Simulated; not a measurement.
Computed with DFT PBE, scalar-relativistic, plane waves, PAW. All cells share a 420 eV cutoff and Γ-centred k meshes spaced at most about 0.3 Å⁻¹ (about 0.25 or finer for metals, 2π included). No spin polarisation.

These are static total energies at zero pressure.

Two relaxed structures of Bi₂H₆Rh:

1. Space group Fm-3m (No. 225), cubic, a = 7.548 Å. Bi has 12 H at 2.67 Å; around H lie 1 Rh at 1.73 Å, 4 H at 2.44 Å and 4 Bi at 2.67 Å; Rh has 6 H at 1.73 Å.

2. Space group P-6m2 (No. 187), hexagonal, a = 3.243 Å, c = 16.883 Å. Bi is surrounded by 3 H at 2.30 Å and 3 H at 2.81 Å; around H on its first site lie 1 H at 1.15 Å and 3 Rh at 1.96 Å; around H on its second site lie 3 Bi at 2.30 Å; around H on its third site lies 1 Rh at 1.67 Å; Rh is surrounded by 2 H at 1.67 Å and 6 H at 1.96 Å.

Problem. Which would you expect to be lower, and how large is the difference?

Solution. Cell 1 is lower, by 84 meV/atom. Cell 1 has space group Fm-3m (No. 225), 11.9 Å³/atom and no gap on its mesh; cell 2 has space group P-6m2 (No. 187), 17.1 Å³/atom and no gap. Counting H atoms around Bi and Rh (those within 1.25 times the shortest such distance or 1.15 times the sum of covalent radii, 1.27 where that leaves under three; a plus sign parts nearer from farther groups; the shortest distance is added where it exceeds 1.18 times the sum of covalent radii), cell 1 has Bi 12 from 2.7 Å, Rh 6 and cell 2 has Bi 3+3, Rh 2+6. Even the lower one lies +0.45 eV/atom against the reference forms of the elements (uncorrected), so neither is stable at this level. Both come from invented guesses.

Weakly bound directions are ill-defined at this level, which has no dispersion term (P-6m2), and this can change margins and order among such cells. These runs have no spin–orbit coupling, which can matter for Bi. With hydrogen, zero-point motion can shift such differences by 10 meV/atom or more. Cells relaxed within their symmetry can be saddle points.
